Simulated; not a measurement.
# CsGeBr₃: from a trial structure to a relaxed crystal

Theory: DFT PBE, scalar-relativistic, plane waves, PAW. Cutoff 420 eV, Γ-centred k mesh, Gaussian smearing, no spin polarisation in the final step.

The start puts CsGeBr₃ on the calcite structure type (R-3c, No. 167), with Cs in place of Ca, Ge in place of C, Br in place of O, at a guessed volume.

```
CELL_PARAMETERS angstrom
3.60484 2.08126 8.33496
-3.60484 2.08126 8.33496
0.00000 -4.16252 8.33496
ATOMIC_POSITIONS crystal
Cs 0.00000 0.00000 0.00000
Cs 0.50000 0.50000 0.50000
Ge 0.25000 0.25000 0.25000
Ge 0.75000 0.75000 0.75000
Br 0.51200 0.98800 0.25000
Br 0.25000 0.51200 0.98800
Br 0.98800 0.25000 0.51200
Br 0.48800 0.01200 0.75000
Br 0.75000 0.48800 0.01200
Br 0.01200 0.75000 0.48800
```

Cell and atoms relax at zero pressure; the relaxation can't lower the symmetry of the start. After a coarse first stage the cell is made exact in the group found at 0.06 Å.

Formation energies are uncorrected and refer to the elements' standard structures at the same level.

(1) What does it relax into?

(2) What are its volume, energy, density and gap?

Answers

(1) It keeps R-3c (No. 167). The result still has the calcite structure. Conventional cell: a = 8.667 Å, c = 25.227 Å. Cs has 6 Br at 3.69 Å; Ge is coordinated by 3 Br at 2.62 Å; around Br lie 1 Ge at 2.62 Å.

```cif
data_structure
_symmetry_space_group_name_H-M 'R-3c:H'
_symmetry_Int_Tables_number 167
_cell_length_a 8.6665
_cell_length_b 8.6665
_cell_length_c 25.2265
_cell_angle_alpha 90.000
_cell_angle_beta 90.000
_cell_angle_gamma 120.000
_cell_volume 1640.88
loop_
_atom_site_label
_atom_site_type_symbol
_atom_site_symmetry_multiplicity
_atom_site_Wyckoff_symbol
_atom_site_fract_x
_atom_site_fract_y
_atom_site_fract_z
_atom_site_occupancy
Cs1 Cs 6 b 0.00000 0.00000 0.50000 1
Ge1 Ge 6 a 0.33333 0.66667 0.41667 1
Br1 Br 18 e 0.63535 0.66667 0.41667 1
```

(2) The volume per atom is 54.70 Å³ and the density is 2.70 g/cm³. The energy over the elements is -0.936 eV/atom and the gap on the 6×6×6 mesh is 1.62 eV.

The final run used a 6×6×6 mesh on its 10-atom cell and 0.02 eV smearing. Symmetry constrained the relaxation, so the result can be a saddle point. The steps took roughly 11 core-minutes in all.